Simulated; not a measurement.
Zr2Se3S3 on the sites of Zr2Zn3Ga3 (No. 47): a relaxation of cell and atoms in a plane-wave code (r2SCAN+rVV10). The starting cell comes from a relaxation with PBEsol.

```yaml
crystal:
  lattice:
    - [3.6735437627, 0.0, 0.0]
    - [0.0, 3.6782125601, 0.0]
    - [0.0, 0.0, 11.1507350907]
  atoms:
    - { symbol: Zr, position: [0.0, 0.0, 0.7784361116] }
    - { symbol: Zr, position: [0.0, 0.0, 0.2215638884] }
    - { symbol: Se, position: [0.5, 0.0, 0.5] }
    - { symbol: Se, position: [0.0, 0.5, 0.0] }
    - { symbol: Se, position: [0.0, 0.5, 0.5] }
    - { symbol: S, position: [0.5, 0.5, 0.7550421301] }
    - { symbol: S, position: [0.5, 0.5, 0.2449578699] }
    - { symbol: S, position: [0.5, 0.0, 0.0] }
kpoints:
  mp_grid: { grid: [6, 6, 2] }
hamiltonian:
  xc: r2scan
  dispersion: rvv10
scf:
  occupations: { method: fermi_dirac, width: 0.03 }
relax:
  f_tol: 0.01
  cell: {}
  max_steps: 120
```

The trajectory has 15 recorded frames, each with fractional positions and then forces in eV/Å along x, y and z. Some frames, the last among them, repeat a geometry solved again on a basis re-selected at its cell; pressure is positive in compression.

Step 1: energy 0.0 meV/atom from step 1, largest force component 0.069 eV/Å, pressure +2.98 GPa; a = 3.674 Å, b = 3.678 Å, c = 11.151 Å, α = 90.00°, β = 90.00°, γ = 90.00°
```
Zr 0.0000 0.0000 0.7784     0.000   0.000  -0.020
Zr 0.0000 0.0000 0.2216     0.000   0.000   0.020
Se 0.5000 0.0000 0.5000     0.000   0.000   0.000
Se 0.0000 0.5000 0.0000     0.000   0.000   0.000
Se 0.0000 0.5000 0.5000     0.000   0.000   0.000
S  0.5000 0.5000 0.7550     0.000   0.000  -0.069
S  0.5000 0.5000 0.2450     0.000   0.000   0.069
S  0.5000 0.0000 0.0000     0.000   0.000   0.000
```

Step 2 (rejected): energy +2.4 meV/atom from step 1, largest force component 0.295 eV/Å, pressure -2.68 GPa; a = 3.717 Å, b = 3.719 Å, c = 11.694 Å, α = 90.00°, β = 90.00°, γ = 90.00°
```
Zr 0.0000 0.0000 0.7788     0.000   0.000   0.295
Zr 0.0000 0.0000 0.2212     0.000   0.000  -0.295
Se 0.5000 0.0000 0.5000     0.000   0.000   0.000
Se 0.0000 0.5000 0.0000     0.000   0.000   0.000
Se 0.0000 0.5000 0.5000     0.000   0.000   0.000
S  0.5000 0.5000 0.7552     0.000   0.000   0.011
S  0.5000 0.5000 0.2448     0.000   0.000  -0.011
S  0.5000 0.0000 0.0000     0.000   0.000   0.000
```

Step 3: energy -5.6 meV/atom from step 1, largest force component 0.087 eV/Å, pressure +0.09 GPa; a = 3.697 Å, b = 3.696 Å, c = 11.411 Å, α = 90.00°, β = 90.00°, γ = 90.00°
```
Zr 0.0000 0.0000 0.7806     0.000   0.000   0.087
Zr 0.0000 0.0000 0.2194     0.000   0.000  -0.087
Se 0.5000 0.0000 0.5000     0.000   0.000   0.000
Se 0.0000 0.5000 0.0000     0.000   0.000   0.000
Se 0.0000 0.5000 0.5000     0.000   0.000   0.000
S  0.5000 0.5000 0.7561     0.000   0.000  -0.075
S  0.5000 0.5000 0.2439     0.000   0.000   0.075
S  0.5000 0.0000 0.0000     0.000   0.000   0.000
```

Step 4: energy -6.1 meV/atom from step 1, largest force component 0.075 eV/Å, pressure -0.09 GPa; a = 3.698 Å, b = 3.697 Å, c = 11.440 Å, α = 90.00°, β = 90.00°, γ = 90.00°
```
Zr 0.0000 0.0000 0.7830     0.000   0.000   0.056
Zr 0.0000 0.0000 0.2170     0.000   0.000  -0.056
Se 0.5000 0.0000 0.5000     0.000   0.000   0.000
Se 0.0000 0.5000 0.0000     0.000   0.000   0.000
Se 0.0000 0.5000 0.5000     0.000   0.000   0.000
S  0.5000 0.5000 0.7541     0.000   0.000   0.075
S  0.5000 0.5000 0.2459     0.000   0.000  -0.075
S  0.5000 0.0000 0.0000     0.000   0.000   0.000
```

Step 5: energy -8.3 meV/atom from step 1, largest force component 0.192 eV/Å, pressure -0.16 GPa; a = 3.695 Å, b = 3.700 Å, c = 11.532 Å, α = 90.00°, β = 90.00°, γ = 90.00°
```
Zr 0.0000 0.0000 0.7899     0.000   0.000   0.192
Zr 0.0000 0.0000 0.2101     0.000   0.000  -0.192
Se 0.5000 0.0000 0.5000     0.000   0.000   0.000
Se 0.0000 0.5000 0.0000     0.000   0.000   0.000
Se 0.0000 0.5000 0.5000     0.000   0.000   0.000
S  0.5000 0.5000 0.7554     0.000   0.000  -0.017
S  0.5000 0.5000 0.2446     0.000   0.000   0.017
S  0.5000 0.0000 0.0000     0.000   0.000   0.000
```

Task: How does the relaxation go on, and where does it end?

Result:
Step 6: energy -29.0 meV/atom from step 1, largest force component 0.380 eV/Å, pressure -0.16 GPa; a = 3.683 Å, b = 3.711 Å, c = 11.767 Å, α = 90.00°, β = 90.00°, γ = 90.00°
```
Zr 0.0000 0.0000 0.8074     0.000   0.000   0.380
Zr 0.0000 0.0000 0.1926     0.000   0.000  -0.380
Se 0.5000 0.0000 0.5000     0.000   0.000   0.000
Se 0.0000 0.5000 0.0000     0.000   0.000   0.000
Se 0.0000 0.5000 0.5000     0.000   0.000   0.000
S  0.5000 0.5000 0.7558     0.000   0.000  -0.004
S  0.5000 0.5000 0.2442     0.000   0.000   0.004
S  0.5000 0.0000 0.0000     0.000   0.000   0.000
```

Step 7: energy -37.5 meV/atom from step 1, largest force component 0.292 eV/Å, pressure +0.59 GPa; a = 3.668 Å, b = 3.720 Å, c = 12.006 Å, α = 90.00°, β = 90.00°, γ = 90.00°
```
Zr 0.0000 0.0000 0.8250     0.000   0.000  -0.292
Zr 0.0000 0.0000 0.1750     0.000   0.000   0.292
Se 0.5000 0.0000 0.5000     0.000   0.000   0.000
Se 0.0000 0.5000 0.0000     0.000   0.000   0.000
Se 0.0000 0.5000 0.5000     0.000   0.000   0.000
S  0.5000 0.5000 0.7568     0.000   0.000   0.288
S  0.5000 0.5000 0.2432     0.000   0.000  -0.288
S  0.5000 0.0000 0.0000     0.000   0.000   0.000
```

Step 8: energy -45.8 meV/atom from step 1, largest force component 0.089 eV/Å, pressure -0.15 GPa; a = 3.659 Å, b = 3.712 Å, c = 12.353 Å, α = 90.00°, β = 90.00°, γ = 90.00°
```
Zr 0.0000 0.0000 0.8251     0.000   0.000  -0.089
Zr 0.0000 0.0000 0.1749     0.000   0.000   0.089
Se 0.5000 0.0000 0.5000     0.000   0.000   0.000
Se 0.0000 0.5000 0.0000     0.000   0.000   0.000
Se 0.0000 0.5000 0.5000     0.000   0.000   0.000
S  0.5000 0.5000 0.7628     0.000   0.000  -0.001
S  0.5000 0.5000 0.2372     0.000   0.000   0.001
S  0.5000 0.0000 0.0000     0.000   0.000   0.000
```

Step 9: energy -47.2 meV/atom from step 1, largest force component 0.121 eV/Å, pressure -0.53 GPa; a = 3.642 Å, b = 3.704 Å, c = 12.597 Å, α = 90.00°, β = 90.00°, γ = 90.00°
```
Zr 0.0000 0.0000 0.8248     0.000   0.000   0.121
Zr 0.0000 0.0000 0.1752     0.000   0.000  -0.121
Se 0.5000 0.0000 0.5000     0.000   0.000   0.000
Se 0.0000 0.5000 0.0000     0.000   0.000   0.000
Se 0.0000 0.5000 0.5000     0.000   0.000   0.000
S  0.5000 0.5000 0.7645     0.000   0.000  -0.044
S  0.5000 0.5000 0.2355     0.000   0.000   0.044
S  0.5000 0.0000 0.0000     0.000   0.000   0.000
```

Step 10: energy -47.6 meV/atom from step 1, largest force component 0.038 eV/Å, pressure -0.23 GPa; a = 3.631 Å, b = 3.707 Å, c = 12.626 Å, α = 90.00°, β = 90.00°, γ = 90.00°
```
Zr 0.0000 0.0000 0.8267     0.000   0.000  -0.038
Zr 0.0000 0.0000 0.1733     0.000   0.000   0.038
Se 0.5000 0.0000 0.5000     0.000   0.000   0.000
Se 0.0000 0.5000 0.0000     0.000   0.000   0.000
Se 0.0000 0.5000 0.5000     0.000   0.000   0.000
S  0.5000 0.5000 0.7647     0.000   0.000   0.000
S  0.5000 0.5000 0.2353     0.000   0.000   0.000
S  0.5000 0.0000 0.0000     0.000   0.000   0.000
```

Step 11: energy -48.0 meV/atom from step 1, largest force component 0.021 eV/Å, pressure +0.13 GPa; a = 3.610 Å, b = 3.710 Å, c = 12.604 Å, α = 90.00°, β = 90.00°, γ = 90.00°
```
Zr 0.0000 0.0000 0.8260     0.000   0.000  -0.016
Zr 0.0000 0.0000 0.1740     0.000   0.000   0.016
Se 0.5000 0.0000 0.5000     0.000   0.000   0.000
Se 0.0000 0.5000 0.0000     0.000   0.000   0.000
Se 0.0000 0.5000 0.5000     0.000   0.000   0.000
S  0.5000 0.5000 0.7643     0.000   0.000  -0.021
S  0.5000 0.5000 0.2357     0.000   0.000   0.021
S  0.5000 0.0000 0.0000     0.000   0.000   0.000
```

Step 12: energy -48.8 meV/atom from step 1, largest force component 0.040 eV/Å, pressure +0.34 GPa; a = 3.544 Å, b = 3.746 Å, c = 12.591 Å, α = 90.00°, β = 90.00°, γ = 90.00°
```
Zr 0.0000 0.0000 0.8247     0.000   0.000   0.040
Zr 0.0000 0.0000 0.1753     0.000   0.000  -0.040
Se 0.5000 0.0000 0.5000     0.000   0.000   0.000
Se 0.0000 0.5000 0.0000     0.000   0.000   0.000
Se 0.0000 0.5000 0.5000     0.000   0.000   0.000
S  0.5000 0.5000 0.7627     0.000   0.000  -0.004
S  0.5000 0.5000 0.2373     0.000   0.000   0.004
S  0.5000 0.0000 0.0000     0.000   0.000   0.000
```

Step 13: energy -48.9 meV/atom from step 1, largest force component 0.002 eV/Å, pressure +0.10 GPa; a = 3.551 Å, b = 3.748 Å, c = 12.630 Å, α = 90.00°, β = 90.00°, γ = 90.00°
```
Zr 0.0000 0.0000 0.8257     0.000   0.000  -0.002
Zr 0.0000 0.0000 0.1743     0.000   0.000   0.002
Se 0.5000 0.0000 0.5000     0.000   0.000   0.000
Se 0.0000 0.5000 0.0000     0.000   0.000   0.000
Se 0.0000 0.5000 0.5000     0.000   0.000   0.000
S  0.5000 0.5000 0.7635     0.000   0.000  -0.002
S  0.5000 0.5000 0.2365     0.000   0.000   0.002
S  0.5000 0.0000 0.0000     0.000   0.000   0.000
```

Step 14: energy -49.0 meV/atom from step 1, largest force component 0.003 eV/Å, pressure 0.00 GPa; a = 3.545 Å, b = 3.753 Å, c = 12.672 Å, α = 90.00°, β = 90.00°, γ = 90.00°
```
Zr 0.0000 0.0000 0.8262     0.000   0.000   0.002
Zr 0.0000 0.0000 0.1738     0.000   0.000  -0.002
Se 0.5000 0.0000 0.5000     0.000   0.000   0.000
Se 0.0000 0.5000 0.0000     0.000   0.000   0.000
Se 0.0000 0.5000 0.5000     0.000   0.000   0.000
S  0.5000 0.5000 0.7640     0.000   0.000  -0.003
S  0.5000 0.5000 0.2360     0.000   0.000   0.003
S  0.5000 0.0000 0.0000     0.000   0.000   0.000
```

Step 15: energy -49.6 meV/atom from step 1, largest force component 0.003 eV/Å, pressure +0.01 GPa; a = 3.545 Å, b = 3.753 Å, c = 12.672 Å, α = 90.00°, β = 90.00°, γ = 90.00°
```
Zr 0.0000 0.0000 0.8262     0.000   0.000   0.002
Zr 0.0000 0.0000 0.1738     0.000   0.000  -0.002
Se 0.5000 0.0000 0.5000     0.000   0.000   0.000
Se 0.0000 0.5000 0.0000     0.000   0.000   0.000
Se 0.0000 0.5000 0.5000     0.000   0.000   0.000
S  0.5000 0.5000 0.7640     0.000   0.000  -0.003
S  0.5000 0.5000 0.2360     0.000   0.000   0.003
S  0.5000 0.0000 0.0000     0.000   0.000   0.000
```

In 14 steps the volume changed by +11.9 %; between the first SCF and the last, each on a basis chosen for its cell, the energy fell by 49.6 meV an atom. Final cell: the symmetry is Pmmm (No. 47, orthorhombic); a = 3.545 Å, b = 3.753 Å, c = 12.672 Å in the conventional setting, 21.07 Å³ an atom. Zr is surrounded by 6 S at 2.70–2.83 Å and 2 Se at 2.89 Å; Se is surrounded by 4 Se at 2.58 Å; Se is surrounded by 4 S at 2.58 Å and 4 Zr at 2.89 Å; S is surrounded by 4 Zr at 2.70 Å; S is surrounded by 4 Se at 2.58 Å and 4 Zr at 2.83 Å.

Run as `dft run input.yaml --threads 4 --pin off --max-ram 4608MiB --backend cpu --events-out ev --progress --plain --runs-dir out`. Wall time 3.4 min on 4 threads of Arm Neoverse V1, on a shared host; peak host memory 1.2 GiB.

The calculation is spin-unpolarised, and the structure need not be a phase that has been made.
